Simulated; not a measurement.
## AlV3N4 (I4/mmm)

Method: DFT PBE, scalar-relativistic, plane waves, PAW.

Settings: cutoff 420 eV, Γ-centred mesh 12×12×12 on the computed 8-atom cell, Gaussian smearing of 0.10 eV; collinear spin from starting moments 0.0 0.7 0.7 -0.8 0.0 0.0 0.0 0.0 μB.

The structure is relaxed at this level of theory with its symmetry kept, and needn't be the ground state of this composition.

```cif
data_structure
_symmetry_space_group_name_H-M 'I4/mmm'
_symmetry_Int_Tables_number 139
_cell_length_a 4.1207
_cell_length_b 4.1207
_cell_length_c 8.2612
_cell_angle_alpha 90.000
_cell_angle_beta 90.000
_cell_angle_gamma 90.000
_cell_volume 140.28
loop_
_atom_site_label
_atom_site_type_symbol
_atom_site_symmetry_multiplicity
_atom_site_Wyckoff_symbol
_atom_site_fract_x
_atom_site_fract_y
_atom_site_fract_z
_atom_site_occupancy
Al1 Al 2 a 0.00000 0.00000 0.00000 1
V1 V 4 d 0.00000 0.50000 0.25000 1
V2 V 2 b 0.50000 0.50000 0.00000 1
N1 N 4 c 0.50000 0.00000 0.00000 1
N2 N 4 e 0.50000 0.50000 0.26282 1
```

| Property | Result |
| --- | --- |
| Space group | I4/mmm (No. 139) |
| Volume per atom | 8.77 Å³ |
| Formation energy from the elements' standard states (uncorrected) | -0.952 eV/atom |
| Kohn–Sham band gap | none (metal) |
| Density of states at the Fermi level | 5.7 states/eV per cell |
| Orbital (Löwdin) character within 0.5 eV of the Fermi level | V 3d 84 %, N 2p 12 % |
| Bader charge by site (e) | Al (1 in the cell) 2.49, V (2 in the cell) 1.64, V (1 in the cell) 1.59, N (2 in the cell) -1.89, N (2 in the cell) -1.79 |
| Total moment | 0.65 μB per cell |
| Moment by site (μB) | V2 0.64, V3 0.64, V4 -0.77 |

Only this magnetic start was tried.

Another cell of AlV3N4 relaxed alike, in P-6m2, lies 43 meV/atom lower, so this cell isn't the stable form at this level.

The cell was found from a structure generator's guess, not taken from experiment. Löwdin shares on free-atom orbitals overweight diffuse shells.

Timing: 3 of the runs behind this (inputs of 8 atoms) took 4.2 to 23 min of wall time each, on one thread of Intel Xeon at 2.5 GHz (Skylake/Cascade Lake). Launch command: `dft run input.yaml --threads 1 --pin off --max-ram 2560MiB --backend cpu --events-out ev --progress --plain --runs-dir out`. The hosts were shared with other jobs. The program was a development build.
